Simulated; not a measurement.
## What DFT gives for LaB₆

```
CELL_PARAMETERS angstrom
4.22394 0.00000 0.00000
0.00000 4.22394 0.00000
0.00000 0.00000 4.22394
ATOMIC_POSITIONS crystal
La 0.00000 0.00000 0.00000
B 0.50000 0.50000 0.20700
B 0.50000 0.50000 0.79300
B 0.20700 0.50000 0.50000
B 0.79300 0.50000 0.50000
B 0.50000 0.20700 0.50000
B 0.50000 0.79300 0.50000
```

Level: r2SCAN, no spin polarisation; 500 eV; 8×8×8 Γ-centred mesh; fermi-dirac occupations (width 0.0338 eV); the program, fixed geometry.

Q: What does the stress say?

A: The pressure is -6.6 GPa (compression positive), so with the atoms held at these fractions the cell would first shrink; the forces are large, so a full relaxation may end otherwise.

Q: Is it stable against the elements?

A: -0.60 eV an atom against the elements' usual phases (free molecules for gases, crystals otherwise, with no correction for O₂ or N₂), so it is bound against them; other compounds may still compete. Relaxing would lower it.

Q: Give the Bader charges.

A: Bader charges in e: La +1.77, B -0.29. In the mean La gives up most and B takes most.

Q: Metal or insulator?

A: It is a metal, with about 0.94 states/eV a cell as the mean within 0.25 eV of the Fermi level, mostly B p (40 %), La d (36 %) and La f (21 %).

Q: Where is the largest force?

A: The largest is on B3 (and as large on other atoms): 1.39 eV/Å, components (0.00, 0.00, 1.39). It makes 0° with the line to a nearest neighbour, B2 at 1.75 Å, pointing towards it.

Origin: a known structure type with other elements, at an estimated volume, so it need not be a known compound. Caveats: f levels without a U or exact exchange are poorly placed.

Time and hardware: the run behind this (7 atoms in its input) needed 54 s of wall time on one thread (processor not recorded). The program was a development build.
